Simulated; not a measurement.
# LaZn (CsCl type): equation of state

The task here is to estimate one member of a computed series from the others.

Program: an electronic-structure code. Level of theory: DFT PBE, scalar-relativistic, plane waves, PAW. These are calculated values, not measurements.

2 further runs of the same task are left out: 1 that didn't finish, 1 set aside as unsound or not needed.

### Starting point

The structure is cubic, space group Pm-3m (No. 221). Conventional cell: a = 3.762 Å, b = 3.762 Å, c = 3.762 Å, α = 90.00°, β = 90.00°, γ = 90.00°. Around La (site symmetry m-3m) lie 8 Zn at 3.26 Å. Zn (site symmetry m-3m) is surrounded by 8 La at 3.26 Å.

Structure file:

```
La Zn
1.0
     3.76246    0.00000    0.00000
     0.00000    3.76246    0.00000
     0.00000    0.00000    3.76246
La Zn
1 1
Direct
  0.00000 0.00000 0.00000
  0.50000 0.50000 0.50000
```

An earlier run at PBE left this cell at 26.631 Å³/atom and 0.01 GPa (10×10×10 mesh).

Volume factors to run: 0.980, 1.020, 0.960, 1.040, 1.070, 1.100, 0.945.

The first run:

File input.yaml:

```yaml
crystal:
  lattice:
    - [3.7372069933, 0.0, 0.0]
    - [0.0, 3.7372069933, 0.0]
    - [0.0, 0.0, 3.7372069933]
  atoms:
    - { symbol: La, position: [0.0, 0.0, 0.0] }
    - { symbol: Zn, position: [0.5, 0.5, 0.5] }
basis:
  ecutwfc: 420
  ecutrho_ratio: 4
kpoints:
  mp_grid: { grid: [10, 10, 10] }
hamiltonian:
  xc: pbe
scf:
  occupations: { method: gaussian, width: 0.05 }
output:
  forces: true
  stress: true
  eigenvalues: true
```

Launch:

```
dft run input.yaml --threads 2 --pin off --max-ram 2662MiB --backend cpu --events-out ev --progress --plain --runs-dir out
```

Steps of the session up to this table: At 0.980 of the relaxed volume; Volume × 1.020; At 0.960 of the relaxed volume; Volume × 1.040; Volume × 1.070; Volume × 1.100; Volume × 0.945.

One table of the session follows, with a row left open; its other results are not shown here.

It belongs to the step «The fit». 

```
volume (Å³/atom)  energy (meV/atom)  pressure (GPa)
          25.166              12.91            2.98
          25.566                  ?               ?
          26.098               1.61            1.00
          26.631               0.00            0.01
          27.163               1.49           -0.88
          27.696               5.81           -1.69
          28.495              17.00           -2.76
          29.294              33.14           -3.68
```

**Question.** Estimate the row for volume (Å³/atom) = 25.566.

Worked estimate for «energy (meV/atom)». A straight line through the neighbours (25.166, 12.91) and (26.098, 1.61) gives 12.91 + (1.61 − 12.91) × (25.566 − 25.166) / (26.098 − 25.166) = 8.06; a parabola fitted to 3 rows on both sides gives 6.74.

**Answer.** energy (meV/atom): 6.66; pressure (GPa): 2.08. In «energy (meV/atom)» the line misses by +1.40 and the parabola by +0.08.

Cost: 8 of the runs behind this (PBE single point; inputs of 2 atoms) took 1.9 to 12 s of wall time each (median 2 s), on 2 threads of Arm Neoverse V1. The hosts were shared, and the program was a development build.
